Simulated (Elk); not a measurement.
# A metal with nuclear charge 56.28 (Ba–La)

The nuclei carry fractional charges, and the cell as many electrons: an alchemical model of alloying.

Elk 11.2.3 (with local patches), all-electron APW+lo, PBEsol, scalar-relativistic bands, R·Kmax = 7.5, lmax = 8, energies extrapolated to zero smearing, Fermi–Dirac smearing of 0.082 eV, spheres of 2.60 bohr, meshes bcc 11×11×11, fcc 11×11×11, hcp 10×10×6; all structures at 58.94 Å³/atom, hcp at c/a = 1.62. For eight real non-magnetic metals such differences agreed with a second LAPW code within 2 meV/atom on the same meshes, but the meshes themselves leave up to 10 meV/atom. N(EF) comes from the interpolated density of states. The volume was set, not relaxed.

**Question.** Which structure is lowest at this volume?

**Answer.** hcp, 1 meV/atom below bcc, too close to call on these meshes:

```json
{"structure": "bcc", "E − E(bcc, no spin) (meV/atom)": "0.0", "N(EF), interpolated DOS (states/eV/atom)": "1.45"}
{"structure": "fcc", "E − E(bcc, no spin) (meV/atom)": "4.5", "N(EF), interpolated DOS (states/eV/atom)": "1.84"}
{"structure": "hcp", "E − E(bcc, no spin) (meV/atom)": "-1.0", "N(EF), interpolated DOS (states/eV/atom)": "1.84"}
```

Cost: 3 timed runs behind this took 22 to 67 s of wall time each, on one thread of Arm Neoverse N1. Launch command: `OMP_NUM_THREADS=1 elk`. The hosts were shared, so the times are rough.
